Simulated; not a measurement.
System: Cs₂P₃ (parent space group No. 69, strained and rattled), 10 atoms in the cell.

Level of theory: PBE, plane waves, PAW datasets (generated soft set 1).

Cutoff 420 eV; k-mesh 2×2×2 Γ-centred; Fermi–Dirac smearing of 0.15 eV; no spin polarisation; no spin–orbit coupling.

```xyz
10
Lattice="4.7002 5.1326 0.0273 4.6599 -5.0948 -0.0736 -4.6431 -0.0943 -7.6763" Properties=species:S:1:pos:R:3:forces:R:3 pbc="T T T" pressure_GPa=1.58
Cs    5.2946    1.1535   -2.6392   -0.0238    0.0680    0.0276
Cs    0.6880    1.2008   -2.5746   -0.0795   -0.0635   -0.0002
Cs   -1.7589    1.4788   -6.3782   -0.0312    0.0258   -0.1068
Cs    2.9569    0.7551   -6.5217   -0.0382    0.0685    0.0877
P     1.1572    3.6689   -7.4423   -1.0159    0.0428   -0.3688
P     1.1050    3.6903   -5.3097   -0.7995   -0.0678   -0.0917
P    -0.0542   -1.3912   -5.4160    1.9910   -0.0973   -0.5464
P     0.0501   -1.3978   -7.5747    0.4072   -0.0145    0.0903
P     2.8575   -1.4101   -0.9797    0.1877    0.0499   -0.4697
P     2.9279    3.7439   -4.2767   -0.5979   -0.0120    1.3780
```

Forces are in eV/Å.

- Largest force: 2.067 eV/Å on P7
- Smearing term TS: 4.7 meV/atom
- Valence electrons: 66
- Irreducible k-points: 8

The stress includes the program's correction for the finite plane-wave basis.

The k-mesh is coarse, so these values belong to this mesh and can lie far from the converged ones.
